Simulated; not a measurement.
# CuGaSe₂ (ordering on rocksalt) by several functionals

All numbers come from a plane-wave code. All values are calculated for a non-magnetic cell, which may be hypothetical.

CuGaSe₂ as one 8-atom ordering (I4_1/amd) on the rocksalt lattice, relaxed with r2SCAN. Space group I4_1/amd (No. 141), tetragonal; a = 5.229 Å, c = 10.695 Å in the conventional setting, 18.27 Å³ an atom. Cu has 6 Se at 2.61–2.70 Å; Se has 3 Cu at 2.61–2.70 Å and 3 Ga at 2.61–2.64 Å; Ga has 6 Se at 2.61–2.64 Å.

```xyz
8
Lattice="-2.6143 2.6143 5.3474 2.6143 -2.6143 5.3474 2.6143 2.6143 -5.3474" Properties=species:S:1:pos:R:3 pbc="T T T"
Cu    0.0000    2.6143    2.6737
Se    0.0000    2.6143   -0.0297
Cu    0.0000    0.0000    0.0000
Se    0.0000    0.0000    7.9914
Ga    2.6143    0.0000    2.6737
Se    2.6143    0.0000    0.0297
Ga    0.0000    0.0000    5.3474
Se    0.0000    0.0000    2.7034
```

Relaxed lattice by functional, symmetry kept:

| functional | k mesh | a (Å) | c (Å) | volume (Å³/atom) |
| --- | --- | --- | --- | --- |
| PBE | 6×6×6 | 5.288 | 10.752 | 18.79 |
| r2SCAN | 6×6×6 | 5.229 | 10.695 | 18.27 |

Gaps on the r2SCAN cell, each the least over its mesh and the special points:
```
  level  k mesh             gap (eV)  kind  edges  least direct gap (eV)
    PBE   8×8×8  none (overlap 2.26)     –      –                      –
PBE+SOC   8×8×8  none (overlap 2.17)     –      –                      –
 r2SCAN   8×8×8  none (overlap 2.23)     –      –                      –
```
All runs use a smearing of 0.02 eV.
Wave cutoffs: 420 eV, 500 eV (r2SCAN).
Points off the special ones are mesh points or PBE's searched band edges, reused at the other levels.

With r2SCAN the bands overlap by 2.23 eV (counted from 1, band 64 peaks at X and band 65 bottoms out at Γ–M (0.80 of the way from Γ)): no gap. With PBE+SOC the bands overlap by 2.17 eV (counted from 1, band 128 peaks at X–P (0.30 of the way from X) and band 129 bottoms out at Γ–M (0.80 of the way from Γ)): no gap.

No level opens a gap, but no hybrid is among them, and semilocal functionals can close a real gap.

Only the levels marked +SOC include spin-orbit coupling.

Overlapping bands make a metal at that level, for which these meshes are coarse; small forces, stresses and energy differences are uncertain.

Run times: 5 timed runs behind this (inputs of 8 atoms) took 18 to 79 s of wall time each (median 35 s), on 2 threads of AMD EPYC 7R13 (Zen 3), plus one NVIDIA H100 GPU for one of the runs. For example: PBE band structure, 23 s on 2 threads; PBE relaxation, 35 s on 2 threads; r2SCAN single point, 36 s on 2 threads; r2SCAN relaxation, 79 s on 2 threads. Launch command of the longest: `dft run input.yaml --threads 2 --pin off --max-ram 20275MiB --backend cpu --events-out ev --progress --plain --runs-dir out`. The times give a sense of scale, and aren't a controlled comparison. The hosts were shared, and the program was a development build.
